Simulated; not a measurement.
## Se started on a Zn site in zincblende ZnSe, 64 atoms, charge −2

All numbers come from an electronic-structure code (PAW, plane waves, no spin–orbit coupling) at the single k point (¼, ¼, ¼) without its symmetry partners. The atoms were relaxed with PBEsol in a fixed cell; other functionals are single points on those atoms unless said otherwise. The valence top and gap of the host come from its small cell on a dense mesh, with the band extrema sought between the mesh points, lined up by the mean potential, PBEsol gap 1.24 eV, HSE06 gap 2.50 eV. The charge correction uses an assumed dielectric constant of 8.6.

Relaxed structure:

```xyz
64
Lattice="11.2667 0.0000 0.0000 0.0000 11.2667 0.0000 0.0000 0.0000 11.2667" Properties=species:S:1:pos:R:3 pbc="T T T"
Zn    0.0107   11.2633    0.0446
Zn   11.1599    0.1070    5.6882
Zn    0.0279    5.6414   11.2492
Zn    0.0321    5.6487    5.6360
Zn    5.6251   11.2333   11.2487
Zn    5.6376   11.2517    5.6390
Zn    5.6757    5.6015   11.2580
Zn    2.8147    2.7818   11.2622
Zn    2.9071    2.8579    5.7586
Zn    2.8483    8.4267    0.0658
Zn    2.6038    8.6901    5.9950
Zn    8.4705    2.7995    0.0213
Zn    8.4263    2.8539    5.6629
Zn    8.4836    8.4553   11.2567
Zn    8.4105    8.3612    5.7537
Zn    2.8767   11.2126    2.8499
Zn    2.8093    0.0226    8.5250
Zn    3.0436    5.5622    2.9401
Zn    2.9195    5.5361    8.4588
Zn    8.4469   11.2142    2.8508
Zn    8.4465    0.0014    8.4608
Zn    8.4870    5.5750    2.8086
Zn    8.4125    5.6886    8.4215
Zn    0.0613    2.8318    2.8532
Zn    0.0058    2.8246    8.4628
Zn    0.0671    8.3992    2.8377
Zn   11.2481    8.4600    8.5200
Zn    5.7081    2.7918    2.8059
Zn    5.5764    2.8653    8.4284
Zn    5.7004    8.2287    2.9512
Zn    5.7471    8.3398    8.4439
Se    5.1439    6.1263    4.2459
Se    1.4398    1.3806    1.4445
Se    1.4130    1.4068    7.0726
Se    1.4390    6.9537    1.4056
Se    1.3714    7.0067    7.1733
Se    7.0709    1.3411    1.3887
Se    7.0371    1.4073    7.0621
Se    7.1216    7.0122    1.3539
Se    6.9632    6.9029    6.9774
Se    4.2641    4.1382    1.3429
Se    4.3445    4.3087    6.9945
Se    4.3110    9.8258    1.4204
Se    4.2823    9.9097    7.1839
Se    9.9210    4.1953    1.3926
Se    9.8749    4.2352    7.0597
Se    9.8844    9.8289    1.4381
Se    9.8533    9.8516    7.0684
Se    4.2422    1.4121    4.2431
Se    4.2479    1.4104    9.8726
Se    3.3849    7.8794    3.9567
Se    4.2453    7.0274    9.8808
Se    9.8126    1.4569    4.2220
Se    9.8775    1.3891    9.8706
Se    9.8644    7.0331    4.2382
Se    9.8521    7.0234    9.8682
Se    1.4744    4.2177    4.2740
Se    1.4203    4.2028    9.8653
Se    1.2666   10.0026    4.2711
Se    1.4189    9.8457    9.9129
Se    7.0859    4.1924    4.1938
Se    7.0811    4.1875    9.8519
Se    7.0507    9.7984    4.2706
Se    7.0608    9.8453    9.8550
```

Chemical potentials μ are those of reference phases of the elements at zero temperature by the same functional (the usual solids, diamond for C, grey Sn, and the molecules H2, N2, O2, F2, Cl2, Br2 and S8).

```
functional  E(defect) − E(host) − Σ nμ + q·E_VBM (eV)  monopole (eV)  alignment (eV)  formation energy at E_F = VBM (eV)  moment (μB)             wall time, shared host
    PBEsol                                       5.00           0.84           -0.24                                5.60  0 (no spin)  12 s on NVIDIA GB200 (relaxation)
```

Question: Estimate the formation energy and moment that HSE06 gives on these atoms.

Answer: 7.44 eV at E_F = VBM (6.81 eV before the monopole term 0.84 eV and the alignment -0.21 eV), moment 0 (no spin).

Question: How does the monopole term follow by hand for this cubic cell?

Answer: q²·α·e²/(4πε₀)/(2εL) with the Madelung constant α = 2.837 and e²/4πε₀ = 14.40 eV·Å: 4 × 2.837 × 14.40 / (2 × 8.6 × 11.267) = 0.84 eV.

HSE06 one-electron levels near the gap (the ten most localised at most), from the host's valence top, not corrected for the charge's images:

```
level (eV)  spin  filling  atoms sharing it  element of the atom with most weight
     -0.23  both     2.00              34.7                                spread
     -0.05  both     2.00              13.0                                    Se
      0.37  both     2.00               6.4                                    Se
      0.61  both     2.00               5.7                                    Se
```

All elements are taken at their own reference at once; growth conditions shift these energies, within the limits that competing phases set.

One k point and a cell of this size can leave errors of several tenths of an eV in such numbers.
